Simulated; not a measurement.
# (10,0) SiC nanotube: bands under strain

Aim: is the (10,0) SiC nanotube a metal or a semiconductor?

Program: an electronic-structure code. Level of theory: DFT PBE, plane waves, PAW; relaxation of a wire's period, in the first sound run; inputs show where later runs differ. Results are calculated unless marked as measured.

## (1) Starting point

The cell holds 40 atoms: 20 Si and 20 C. Cell: a = 16.669 Å, b = 16.669 Å, c = 5.370 Å, α = 90.0°, β = 90.0°, γ = 90.0°. Vacuum lies along a and b. The structure's axis is c.

## (2) The relaxed wire

Band widths follow the bond lengths, so the wire is relaxed first. The atoms and the third cell vector are free; the box across stays fixed as vacuum. A Fermi-Dirac smearing is set since the result may be a metal. The pressure printed is a third of the stress's trace over the whole box, vacuum included; only the stress along the axis is relaxed.

input.yaml reads:

```yaml
crystal:
  lattice:
    - [16.669, 0.0, 0.0]
    - [0.0, 16.669, 0.0]
    - [0.0, 0.0, 5.37]
  atoms:
    - { symbol: Si, position: [0.203971444, 0.499993618, 0.0] }
    - { symbol: Si, position: [0.260506648, 0.673991086, 0.0] }
    - { symbol: Si, position: [0.260506648, 0.32599615, 0.0] }
    - { symbol: Si, position: [0.408517735, 0.781527435, 0.0] }
    - { symbol: Si, position: [0.5914695, 0.781527435, 0.0] }
    - { symbol: Si, position: [0.5914695, 0.2184598, 0.0] }
    - { symbol: Si, position: [0.739480587, 0.673991086, 0.0] }
    - { symbol: Si, position: [0.739480587, 0.32599615, 0.0] }
    - { symbol: Si, position: [0.796015791, 0.499993618, 0.0] }
    - { symbol: C, position: [0.203971444, 0.499993618, 0.333333333] }
    - { symbol: C, position: [0.260506648, 0.673991086, 0.333333333] }
    - { symbol: C, position: [0.260506648, 0.32599615, 0.333333333] }
    - { symbol: C, position: [0.408517735, 0.781527435, 0.333333333] }
    - { symbol: C, position: [0.408517735, 0.2184598, 0.333333333] }
    - { symbol: C, position: [0.5914695, 0.781527435, 0.333333333] }
    - { symbol: C, position: [0.5914695, 0.2184598, 0.333333333] }
    - { symbol: C, position: [0.739480587, 0.673991086, 0.333333333] }
    - { symbol: C, position: [0.739480587, 0.32599615, 0.333333333] }
    - { symbol: C, position: [0.796015791, 0.499993618, 0.333333333] }
    - { symbol: Si, position: [0.2184598, 0.5914695, 0.5] }
    - { symbol: Si, position: [0.2184598, 0.408517735, 0.5] }
    - { symbol: Si, position: [0.32599615, 0.739480587, 0.5] }
    - { symbol: Si, position: [0.32599615, 0.260506648, 0.5] }
    - { symbol: Si, position: [0.499993618, 0.796015791, 0.5] }
    - { symbol: Si, position: [0.499993618, 0.203971444, 0.5] }
    - { symbol: Si, position: [0.673991086, 0.739480587, 0.5] }
    - { symbol: Si, position: [0.673991086, 0.260506648, 0.5] }
    - { symbol: Si, position: [0.781527435, 0.5914695, 0.5] }
    - { symbol: Si, position: [0.781527435, 0.408517735, 0.5] }
    - { symbol: C, position: [0.2184598, 0.5914695, 0.833333333] }
    - { symbol: C, position: [0.2184598, 0.408517735, 0.833333333] }
    - { symbol: C, position: [0.32599615, 0.739480587, 0.833333333] }
    - { symbol: C, position: [0.32599615, 0.260506648, 0.833333333] }
    - { symbol: C, position: [0.499993618, 0.796015791, 0.833333333] }
    - { symbol: C, position: [0.499993618, 0.203971444, 0.833333333] }
    - { symbol: C, position: [0.673991086, 0.739480587, 0.833333333] }
    - { symbol: C, position: [0.673991086, 0.260506648, 0.833333333] }
    - { symbol: C, position: [0.781527435, 0.5914695, 0.833333333] }
    - { symbol: C, position: [0.781527435, 0.408517735, 0.833333333] }
    - { symbol: Si, position: [0.408517735, 0.2184598, 0.0] }
kpoints:
  mp_grid: { grid: [1, 1, 15] }
scf:
  occupations: { method: fermi_dirac, width: 0.05 }
hamiltonian:
  xc: pbe
relax:
  cell: { fix: [a, b, alpha, beta, gamma] }
  max_steps: 45
  f_tol: 0.03
```

Launch:

```sh
$ dft run input.yaml --threads 4 --pin off --max-ram 16384MiB --backend cpu --events-out ev --progress --plain --runs-dir out
```

Numbers of over 12 decimals in the logs are rounded to 6 here.

The log of the run:

```text
Engine: dft, aarch64-unknown-linux-gnu
Pseudopotentials: kind: paw
Pseudopotential: Si, paw, valence charge 4, recommended cutoff 420 eV (normal), Si.paw
Pseudopotential: C, paw, valence charge 4, recommended cutoff 420 eV (normal), C.paw
Functional definition: PBE
  parameter kappa = 0.804
  parameter beta = 0.066725
  exchange = pbe_x(kappa = kappa, mu = beta*pi^2/3)
  correlation = pbe_c(beta = beta)
Crystal: 40 atoms, lattice volume = 1492.084 Å³
Basis set: ecut = 420 eV, 29081 PW (Γ), exchange–correlation on 240×240×72 points (8 copies of the dense FFT grid, shifted against one another)
Bands: 120, of which v1, the nominal top of the filled ones, is band 80 counted from 1 (79 counted from 0)
Symmetry: 8 space group operations
Space group: P42mc (ITA 105), of the structure as read, at distance tolerance 1.1e-4 Å
k-points: 8 of 15 (time reversal used)
Non-local potential: Si, projectors of the file, l = 0: 2, l = 1: 2, l = 2: 2
Non-local potential: C, projectors of the file, l = 0: 2, l = 1: 2, l = 2: 1
PAW form: soft (Blöchl's): semilocal exchange-correlation on the pseudo side does not see the compensation charge
PAW one-centre angular grid: Si, 110 points (default); XC on 64 Gauss nodes
PAW one-centre angular grid: C, 110 points (default); XC on 64 Gauss nodes
Initial density: superposition of atomic densities (neutral atoms: chi_scale 0, normalization atom), corrected by the library's trained network
Initial wavefunctions: pseudopotential atomic-orbital guess
Functional: x = pbe(κ = 0.804, μ = 0.219515), c = pbe(β = 0.066725)
SCF iter   1: F=—  HF=-17720.146696 eV  |F-HF|=—  |Δ(HF+E_count)|=         —  Δρ=1.74e-3  dr2=3.76e-2  ethr=1.77e-3  ⟨swp⟩=12.6  Hψ=6536  notcnv=0  defer=65
preconditioner: auto → Resta (q_TF=auto, 1.881 Å⁻¹)  ε∞=2.5  [insulator: Δε(μ)=1.653 eV  Ē_g=9.906 eV  σ=0.050 eV  W_gap=1.00  n_scr=158 (ndim 8)  ℏωp=12.2 eV  f_vac=0.521  D(μ)=0.00/eV (n_scr^D=0)  ε∞_Penn≈2.5  vacuum switching on, ρ_ref=7.1e-3 e/Å³]
SCF iter   2: F=—  HF=-17720.177857 eV  |F-HF|=—  |Δ(HF+E_count)|=   3.12e-2  Δρ=9.21e-4  dr2=9.81e-3  ethr=2.35e-5  ⟨swp⟩=2.1  Hψ=1737  notcnv=0  defer=190
SCF iter   3: F=—  HF=-17720.193962 eV  |F-HF|=—  |Δ(HF+E_count)|=   1.61e-2  Δρ=2.20e-4  dr2=1.57e-3  ethr=6.13e-6  ⟨swp⟩=2.0  Hψ=1371  notcnv=0  defer=190
SCF iter   4: F=—  HF=-17720.193945 eV  |F-HF|=—  |Δ(HF+E_count)|=   1.77e-5  Δρ=5.79e-5  dr2=7.36e-5  ethr=9.78e-7  ⟨swp⟩=2.0  Hψ=1173  notcnv=0  defer=190
SCF iter   5: F=—  HF=-17720.195113 eV  |F-HF|=—  |Δ(HF+E_count)|=   1.17e-3  Δρ=3.69e-5  dr2=2.64e-5  ethr=4.60e-8  ⟨swp⟩=2.0  Hψ=1411  notcnv=0  defer=201
SCF iter   6: F=—  HF=-17720.195111 eV  |F-HF|=—  |Δ(HF+E_count)|=   2.37e-6  Δρ=6.18e-6  dr2=5.84e-7  ethr=1.65e-8  ⟨swp⟩=2.0  Hψ=1368  notcnv=0  defer=208
SCF iter   7: F=—  HF=-17720.195112 eV  |F-HF|=—  |Δ(HF+E_count)|=   7.25e-7  Δρ=3.87e-6  dr2=4.11e-7  ethr=6.25e-11  ⟨swp⟩=5.2  Hψ=3531  notcnv=0
SCF iter   8: F=-17720.195112 eV  HF=-17720.195112 eV  |F-HF|=2.44e-9  |Δ(HF+E_count)|=   6.73e-8  Δρ=8.84e-7  dr2=1.67e-8  ethr=6.25e-11  ⟨swp⟩=3.0  Hψ=3544  notcnv=0
SCF 1 converged in 8 iterations: F = -17720.195112 eV  dr2 = 1.67e-8
  greatest PAW one-centre occupation: 0.652 electrons in one spin orbital (limit 2), on the C atom at site 34 (counted from 0), in its partial waves of l = 0
relax step   1: F+E_penalty+E_count = -17720.19511171 eV  Δ(F+E_penalty+E_count) = +0.000e0 eV  max|allowed force component| = 5.017e-1 eV/Å  Δτ_max = 0.0000 Å  P = +0.305 GPa  Ω = 1492.084 Å³  fix = [a, b, alpha, beta, gamma]  reactions: a +0.553, b +0.553 GPa  (8 SCF iters, dr2 threshold 1.00e-7 eV, accepted)
Crystal: 40 atoms, lattice volume = 1489.139 Å³
Basis set: ecut = 420 eV, 29033 PW (Γ), exchange–correlation on 240×240×72 points (8 copies of the dense FFT grid, shifted against one another)
Initial density: handed on by an earlier stage of this run
Initial wavefunctions: those handed on with the density
iter 1 solved again at ethr=1.01e-3 eV; its pass at ethr=3.10e-3 eV (dr2=1.62e0 eV) is discarded
SCF iter   1: F=—  HF=-17720.991510 eV  |F-HF|=—  |Δ(HF+E_count)|=         —  Δρ=6.79e-3  dr2=1.61e0  ethr=1.01e-3  ⟨swp⟩=3.1  Hψ=4995  notcnv=0
preconditioner: auto → Resta (q_TF=auto, 1.881 Å⁻¹)  ε∞=2.5  [insulator: Δε(μ)=1.750 eV  Ē_g=9.912 eV  σ=0.050 eV  W_gap=1.00  n_scr=158 (ndim 8)  ℏωp=12.2 eV  f_vac=0.520  D(μ)=0.00/eV (n_scr^D=0)  ε∞_Penn≈2.5  vacuum switching on, ρ_ref=7.1e-3 e/Å³]
SCF iter   2: F=—  HF=-17720.586471 eV  |F-HF|=—  |Δ(HF+E_count)|=   4.05e-1  Δρ=2.26e-3  dr2=3.28e-2  ethr=1.01e-3  ⟨swp⟩=3.8  Hψ=2109  notcnv=0  defer=1
SCF iter   3: F=—  HF=-17720.579004 eV  |F-HF|=—  |Δ(HF+E_count)|=   7.47e-3  Δρ=9.18e-4  dr2=4.79e-3  ethr=2.05e-5  ⟨swp⟩=2.0  Hψ=1649  notcnv=0  defer=21
SCF iter   4: F=—  HF=-17720.578822 eV  |F-HF|=—  |Δ(HF+E_count)|=   1.82e-4  Δρ=2.11e-4  dr2=5.23e-4  ethr=3.00e-6  ⟨swp⟩=2.2  Hψ=1454  notcnv=0  defer=21
SCF iter   5: F=—  HF=-17720.579669 eV  |F-HF|=—  |Δ(HF+E_count)|=   8.46e-4  Δρ=5.97e-5  dr2=2.23e-5  ethr=3.27e-7  ⟨swp⟩=2.0  Hψ=1444  notcnv=0  defer=21
SCF iter   6: F=-17720.579677 eV  HF=-17720.579678 eV  |F-HF|=9.59e-7  |Δ(HF+E_count)|=   9.47e-6  Δρ=7.05e-6  dr2=1.39e-6  ethr=2.50e-9  ⟨swp⟩=5.0  Hψ=3173  notcnv=0
SCF 2 converged in 6 iterations: F = -17720.579677 eV  dr2 = 1.39e-6
  greatest PAW one-centre occupation: 0.652 electrons in one spin orbital (limit 2), on the C atom at site 9 (counted from 0), in its partial waves of l = 0
relax step   2: F+E_penalty+E_count = -17720.57967725 eV  Δ(F+E_penalty+E_count) = -3.846e-1 eV  max|allowed force component| = 1.063e-1 eV/Å  Δτ_max = 0.0703 Å  P = -0.078 GPa  Ω = 1489.139 Å³  energy of the carried Pulay correction = +1.379e-3 eV  fix = [a, b, alpha, beta, gamma]  reactions: a +0.049, b +0.049 GPa  (6 SCF iters, dr2 threshold 4.00e-6 eV, accepted)
Crystal: 40 atoms, lattice volume = 1487.272 Å³
iter 1 solved again at ethr=1.08e-5 eV; its pass at ethr=3.10e-3 eV (dr2=1.73e-2 eV) is discarded
SCF iter   1: F=—  HF=-17720.603213 eV  |F-HF|=—  |Δ(HF+E_count)|=         —  Δρ=6.77e-4  dr2=1.43e-2  ethr=1.08e-5  ⟨swp⟩=4.2  Hψ=4465  notcnv=0
preconditioner: auto → Resta (q_TF=auto, 1.882 Å⁻¹)  ε∞=2.5  [insulator: Δε(μ)=1.740 eV  Ē_g=9.941 eV  σ=0.050 eV  W_gap=1.00  n_scr=158 (ndim 8)  ℏωp=12.2 eV  f_vac=0.520  D(μ)=0.00/eV (n_scr^D=0)  ε∞_Penn≈2.5  vacuum switching on, ρ_ref=7.2e-3 e/Å³]
SCF iter   2: F=—  HF=-17720.600251 eV  |F-HF|=—  |Δ(HF+E_count)|=   2.96e-3  Δρ=3.17e-4  dr2=9.43e-4  ethr=8.91e-6  ⟨swp⟩=2.0  Hψ=1289  notcnv=0
[...]
SCF iter   3: F=—  HF=-17720.599173 eV  |F-HF|=—  |Δ(HF+E_count)|=   1.11e-7  Δρ=2.39e-6  dr2=1.88e-8  ethr=5.68e-11  ⟨swp⟩=2.2  Hψ=1576  notcnv=0
SCF iter   4: F=—  HF=-17720.599173 eV  |F-HF|=—  |Δ(HF+E_count)|=   3.76e-8  Δρ=8.38e-7  dr2=3.32e-9  ethr=1.17e-11  ⟨swp⟩=3.0  Hψ=1757  notcnv=0
SCF iter   5: F=—  HF=-17720.599173 eV  |F-HF|=—  |Δ(HF+E_count)|=   5.30e-9  Δρ=2.35e-7  dr2=4.14e-10  ethr=2.08e-12  ⟨swp⟩=2.0  Hψ=1335  notcnv=0
SCF iter   6: F=-17720.599173 eV  HF=-17720.599173 eV  |F-HF|=7.28e-11  |Δ(HF+E_count)|=  2.18e-10  Δρ=1.24e-7  dr2=1.70e-10  ethr=1.00e-12  ⟨swp⟩=4.0  Hψ=2862  notcnv=0
SCF 4 converged in 6 iterations: F = -17720.599173 eV  dr2 = 1.70e-10
relax step   4: F+E_penalty+E_count = -17720.59917320 eV  Δ(F+E_penalty+E_count) = +2.067e-3 eV  max|allowed force component| = 1.572e-2 eV/Å  Δτ_max = 0.0000 Å  P = -0.000 GPa  Ω = 1487.272 Å³  fix = [a, b, alpha, beta, gamma]  reactions: a +0.018, b +0.018 GPa  stress off target by 3.72e-2 GPa on what of the cell is left free  SCF on the basis re-selected at this cell (its energy is not comparable with the rows above)  (6 SCF iters)
basis re-selected at this cell: Δ(F+E_penalty+E_count) = +2.067e-3 eV, ΔP = -0.002 GPa vs the last step (what re-selecting the basis moved, of the pressure what is left beyond the Pulay correction that the steps carried, after the strain that the cell walked since its last selection, with what the two solves' SCF thresholds leave and, on support functions, any second-order correction that the steps lacked; it is no m [...]
SCF converged after 6 iterations
Free energy (F): -17720.599173 eV
Harris-Foulkes:  -17720.599173 eV  (|F-HF|=7.28e-11)
Internal energy: -17720.599173 eV  (E = F + TS)
E sigma→0 (E₀):  -17720.599173 eV
Entropy (-TS):   -0.000000 eV (-0.000 meV/atom)
Fermi energy:    -0.111454 eV
--- Per-component energies (eV) ---
  E_band       = -1060.194345
  E_kinetic    = 2628.583550
  E_local      = -19417.366716  (includes V_loc(G=0)·N_el)
  E_nonlocal   = 1052.617266
  E_hartree    = 8492.926870
  E_xc         = -2068.213836
  E_vxc        = -2128.071623  (∫ρ·V_xc dr)
  E_paw        = -12240.002308  (= ΣΔE_a)
  E_vpaw       = -181.810997  (= ΣTr[D̂ρ^β])
  E_aug_tail   = 0.000286  (compensation charges beyond the density's cutoff)
  E_ewald      = 3830.855716
  E_smearing   = -0.000000  (= −TS)
  E_closure    = 0.000000  (closes the sum)
  Σ components = -17720.599173   (vs F -17720.599173, Δ=0.00e0)
--- Forces (eV/Å), atoms counted from 1 ---
  atom   1  Si     0.00004497    -0.00000000     0.01557741
  atom   2  Si     0.00035896    -0.00030229     0.01572466
  atom   3  Si     0.00035896     0.00030229     0.01572466
  atom   4  Si    -0.00001773    -0.00002860     0.01566507
  atom   5  Si     0.00001773    -0.00002860     0.01566507
  atom   6  Si     0.00001773     0.00002860     0.01566507
  atom   7  Si    -0.00035896    -0.00030229     0.01572466
  atom   8  Si    -0.00035896     0.00030229     0.01572466
  atom   9  Si    -0.00004497    -0.00000000     0.01557741
  atom  10  C     -0.00402802     0.00000000    -0.01569508
  atom  11  C     -0.00337110     0.00251758    -0.01572084
  atom  12  C     -0.00337110    -0.00251758    -0.01572084
  atom  13  C     -0.00127112     0.00387860    -0.01560696
  atom  14  C     -0.00127112    -0.00387860    -0.01560696
  atom  15  C      0.00127112     0.00387860    -0.01560696
  atom  16  C      0.00127112    -0.00387860    -0.01560696
  atom  17  C      0.00337110     0.00251758    -0.01572084
  atom  18  C      0.00337110    -0.00251758    -0.01572084
  atom  19  C      0.00402802     0.00000000    -0.01569508
  atom  20  Si     0.00002860     0.00001773     0.01566507
  atom  21  Si     0.00002860    -0.00001773     0.01566507
  atom  22  Si     0.00030229    -0.00035896     0.01572466
  atom  23  Si     0.00030229     0.00035896     0.01572466
  atom  24  Si    -0.00000000    -0.00004497     0.01557741
  atom  25  Si    -0.00000000     0.00004497     0.01557741
  atom  26  Si    -0.00030229    -0.00035896     0.01572466
  atom  27  Si    -0.00030229     0.00035896     0.01572466
  atom  28  Si    -0.00002860     0.00001773     0.01566507
  atom  29  Si    -0.00002860    -0.00001773     0.01566507
  atom  30  C     -0.00387860     0.00127112    -0.01560696
  atom  31  C     -0.00387860    -0.00127112    -0.01560696
  atom  32  C     -0.00251758     0.00337110    -0.01572084
  atom  33  C     -0.00251758    -0.00337110    -0.01572084
  atom  34  C      0.00000000     0.00402802    -0.01569508
  atom  35  C      0.00000000    -0.00402802    -0.01569508
  atom  36  C      0.00251758     0.00337110    -0.01572084
  atom  37  C      0.00251758    -0.00337110    -0.01572084
  atom  38  C      0.00387860     0.00127112    -0.01560696
  atom  39  C      0.00387860    -0.00127112    -0.01560696
  atom  40  Si    -0.00001773     0.00002860     0.01566507
  max |Σ_I F_I| component: 2.47e-5 eV/Å
--- Stress (GPa, compression-positive) ---
        0.018046      -0.000000       0.000000
       -0.000000       0.018046       0.000000
        0.000000       0.000000      -0.037247
  P = ⅓ Tr σ = -0.0004 GPa (-0.004 kbar)
--- Relaxed structure (3 steps of the walk, 3 accepted, 1 SCFs on fresh bases) ---
  F+E_penalty+E_count = -17720.59917320 eV   max|allowed force component| = 1.572e-2 eV/Å   (the final SCF, on the basis selected at the relaxed cell)
  cell:  # Å, volume = 1487.2720 Å³
    - [16.669, 0, 0]
    - [0, 16.669, 0]
    - [0, 0, 5.352680]
  atoms:
    - { symbol: Si, position: [0.204993, 0.5, -0.000180443] }
    - { symbol: Si, position: [0.261336, 0.673399, -0.000181477] }
    - { symbol: Si, position: [0.261336, 0.326601, -0.000181477] }
    - { symbol: Si, position: [0.408838, 0.780569, -0.000180049] }
    - { symbol: Si, position: [0.591162, 0.780569, -0.000180049] }
    - { symbol: Si, position: [0.591162, 0.219431, -0.000180049] }
    - { symbol: Si, position: [0.738664, 0.673399, -0.000181477] }
    - { symbol: Si, position: [0.738664, 0.326601, -0.000181477] }
    - { symbol: Si, position: [0.795007, 0.5, -0.000180443] }
    - { symbol: C, position: [0.200029, 0.5, 0.333513] }
    - { symbol: C, position: [0.257323, 0.676315, 0.333514] }
    - { symbol: C, position: [0.257323, 0.323685, 0.333514] }
    - { symbol: C, position: [0.407305, 0.785289, 0.333514] }
    - { symbol: C, position: [0.407305, 0.214711, 0.333514] }
    - { symbol: C, position: [0.592695, 0.785289, 0.333514] }
    - { symbol: C, position: [0.592695, 0.214711, 0.333514] }
    - { symbol: C, position: [0.742677, 0.676315, 0.333514] }
    - { symbol: C, position: [0.742677, 0.323685, 0.333514] }
    - { symbol: C, position: [0.799971, 0.5, 0.333513] }
    - { symbol: Si, position: [0.219431, 0.591162, 0.499820] }
    - { symbol: Si, position: [0.219431, 0.408838, 0.499820] }
    - { symbol: Si, position: [0.326601, 0.738664, 0.499819] }
    - { symbol: Si, position: [0.326601, 0.261336, 0.499819] }
    - { symbol: Si, position: [0.5, 0.795007, 0.499820] }
    - { symbol: Si, position: [0.5, 0.204993, 0.499820] }
    - { symbol: Si, position: [0.673399, 0.738664, 0.499819] }
    - { symbol: Si, position: [0.673399, 0.261336, 0.499819] }
    - { symbol: Si, position: [0.780569, 0.591162, 0.499820] }
    - { symbol: Si, position: [0.780569, 0.408838, 0.499820] }
    - { symbol: C, position: [0.214711, 0.592695, 0.833514] }
    - { symbol: C, position: [0.214711, 0.407305, 0.833514] }
    - { symbol: C, position: [0.323685, 0.742677, 0.833514] }
    - { symbol: C, position: [0.323685, 0.257323, 0.833514] }
    - { symbol: C, position: [0.5, 0.799971, 0.833513] }
    - { symbol: C, position: [0.5, 0.200029, 0.833513] }
    - { symbol: C, position: [0.676315, 0.742677, 0.833514] }
    - { symbol: C, position: [0.676315, 0.257323, 0.833514] }
    - { symbol: C, position: [0.785289, 0.592695, 0.833514] }
    - { symbol: C, position: [0.785289, 0.407305, 0.833514] }
    - { symbol: Si, position: [0.408838, 0.219431, -0.000180049] }
```

Run time: 3 min. Hardware: 4 threads of Arm Neoverse V1, shared host; peak memory 3.6 GiB.

Relaxation path:

| step | energy less that of the first step (eV) | largest force component (eV/Å) | pressure (GPa) | volume (Å³) |
| --- | --- | --- | --- | --- |
| 1 | 0.0000 | 0.5017 | 0.30 | 1492.08 |
| 2 | -0.3846 | 0.1063 | -0.08 | 1489.14 |
| 3 | -0.4061 | 0.0156 | 0.00 | 1487.27 |
| 4* | -0.4041 | 0.0157 | 0.00 | 1487.27 |

Relaxation steps marked * repeat the geometry before them on a plane-wave basis chosen anew for their cell, so energy and pressure can jump there.

Forces are held to the 8 operations that the run works with; a distortion that breaks them can't arise in this run.

| cell as run | before | after | change |
| --- | --- | --- | --- |
| c (Å) | 5.370 | 5.353 | -0.3 % |

The atoms that moved most (Å, along periodic axes as changes of fractional coordinates times the final cell, across vacuum about the mean position):

| atom | dx | dy | dz | length |
| --- | --- | --- | --- | --- |
| C19 | 0.066 | 0.000 | 0.001 | 0.066 |
| C34 | 0.000 | 0.066 | 0.001 | 0.066 |
| C35 | 0.000 | -0.066 | 0.001 | 0.066 |
| C10 | -0.066 | 0.000 | 0.001 | 0.066 |
| C15 | 0.020 | 0.063 | 0.001 | 0.066 |
| C38 | 0.063 | 0.020 | 0.001 | 0.066 |
| C39 | 0.063 | -0.020 | 0.001 | 0.066 |
| C13 | -0.020 | 0.063 | 0.001 | 0.066 |

Numbers from this step:

```yaml
cell_length_along_the_wire: 5.353 Å
```

The cell's length comes to 5.353 Å with spin left out.

(Part 1 of 3 ends here.)

[Logs are printed without paths, hosts, clocks, repeated set-up lines and the standing remarks that a program may print on its own settings, such as how far it seeks lower states.]

[Hosts, paths, dates, database ids (printed as entryN), source tags and the programs' standing remarks are cut or masked in the printed files.]
